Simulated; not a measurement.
The elements of this relaxed trial crystal are hidden behind letters.

```
lattice vectors (Å)
   6.3875   -3.6889    0.0000
   6.3875    3.6889    0.0000
   0.0000    0.0000    6.9966
fractional positions
X 0.5051 0.1671 0.4994
X 0.4949 0.8329 0.9994
X 0.8329 0.4949 0.4994
X 0.1671 0.5051 0.9994
Z 0.1608 0.8392 0.5010
Z 0.8392 0.1608 0.0010
Q 0.1497 0.8503 0.1416
Q 0.5176 0.1660 0.1168
Q 0.4824 0.8340 0.6168
Q 0.8503 0.1497 0.6416
Q 0.8340 0.4824 0.1168
Q 0.1660 0.5176 0.6168
```

All numbers below come from DFT PBE, scalar-relativistic, plane waves, PAW. Cutoff 420 eV, Γ-centred 6×6×6 mesh (12-atom cell), Gaussian smearing of 0.10 eV, no spin polarisation.

* Space group: Cmc2_1 (No. 36)
* Conventional cell: a = 12.775 Å, b = 7.378 Å, c = 6.997 Å
* Volume per atom: 27.48 Å³
* Density: 5.28 g/cm³
* Formation energy: −0.27 eV/atom
* Gap on the 6×6×6 mesh of the 12-atom cell: 0 eV (the bands meet within 0.015 eV)

Energies are uncorrected and count from the elements' standard states at the same level.

**Question.** X is a p-block element of period 5, Z is a p-block element of period 4 and Q is a p-block element of period 4. Which elements are they?

**Answer.** X = In, Z = Ga, Q = As, so the formula is In2GaAs3. Density times volume gives a mean mass of 5.28 × 27.48/1.6605 = 87.4 u per atom, and this set has 87.4 u. In is surrounded by 4 As at 2.67–2.68 Å; around Ga lie 4 As at 2.49–2.52 Å; As on a site of symmetry m has 2 Ga at 2.49–2.52 Å and 2 In at 2.68 Å; 1 more site not described. Other sets within the hints have nearly the same mass, so mass alone doesn't settle it; this one was computed.

The zero gap may come from the functional, which often closes small gaps. Symmetry constrained the relaxation, so the result can be a saddle point.

Run times: of two of the runs behind this (PBE cell relaxation; inputs of 12 atoms), the shorter took 2.1 min of wall time and the longer 13 min, on one thread of Intel Xeon at 2.7 GHz. Launch command: `dft run input.yaml --threads 1 --pin off --max-ram 2560MiB --backend cpu --events-out ev --progress --plain --runs-dir out`. The hosts were shared, and the program was a development build.
